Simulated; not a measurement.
Method: DFT PBE, scalar-relativistic, plane waves, PAW. All cells share a 420 eV cutoff and Γ-centred k meshes spaced about 0.3 Å⁻¹ or finer (0.25 for metals, 2π included). No spin polarisation in the final relaxations.

Temperature and zero-point effects are left out. All come from trial cells, and lower structures may exist.

Question: Order these relaxed structures of CdS5 by energy, lowest first, with the energy over the lowest of them.
A.

```
Cd S
1.0
    -3.15921    3.15921    3.60991
     3.15921   -3.15921    3.60991
     3.15921    3.15921   -3.60991
Cd S
1 5
Direct
  0.00000 0.00000 0.00000
  0.87165 0.39876 0.27041
  0.60124 0.87165 0.47289
  0.12835 0.60124 0.72959
  0.39876 0.12835 0.52711
  0.50000 0.50000 0.00000
```

B.

```
Cd S
1.0
     2.98133   -3.31947    0.00000
     2.98133    3.31947    0.00000
    -2.61010    0.00000    8.85961
Cd S
1 5
Direct
  0.03220 0.96780 0.00000
  0.70526 0.18880 0.67134
  0.93774 0.06226 0.50000
  0.81120 0.29474 0.32866
  0.59531 0.93572 0.14384
  0.06428 0.40469 0.85616
```

C.

```
Cd S
1.0
     4.54878    0.00000    0.00000
     0.00000    5.12061    0.00000
     0.00000    0.00000   17.02330
Cd S
2 10
Direct
  0.00000 0.00000 0.00983
  0.50000 0.50000 0.99017
  0.41551 0.67725 0.30550
  0.58449 0.32275 0.30550
  0.91571 0.32253 0.40172
  0.08429 0.67747 0.40172
  0.91551 0.82275 0.69450
  0.08449 0.17725 0.69450
  0.41571 0.17747 0.59828
  0.58429 0.82253 0.59828
  0.50000 0.00000 0.93806
  0.00000 0.50000 0.06194
```

Answer: C (0 meV/atom), B (23 meV/atom), A (347 meV/atom). Forms: C P2_12_12; B C2; A I4/m. Counting S atoms around Cd (those within 1.25 times the shortest such distance or 1.15 times the sum of covalent radii): C has Cd 4; B has Cd 4; A has Cd 4. C holds S–S chains (shortest 1.97 Å); B holds S–S units of three or more atoms (shortest 2.08 Å); A holds S–S pairs (shortest 2.07 Å).

No dispersion correction is applied, so the spacing and binding between layers, chains or molecules are poorly described (P2_12_12, I4/m), and this can change margins and order among such cells. With atoms moved at random, C2 (by 12 meV/atom) fell into a lower structure. The P2_12_12 cell has imaginary phonons, to 22i cm⁻¹. Without a clear test, and held by symmetry: I4/m. Some structure types and database cells were kept out of the candidates from the start, so a known form may be missing.

Run times: 6 of the runs behind this (PBE cell relaxation; inputs of 6 to 12 atoms) needed 28 s to 2.2 min of wall time each (median 62 s), on one thread of Intel Xeon 6975P-C (Granite Rapids). Launch command: `dft run input.yaml --threads 1 --pin off --max-ram 2560MiB --backend cpu --events-out ev --progress --plain --runs-dir out`. The hosts were shared, and the program was a development build.
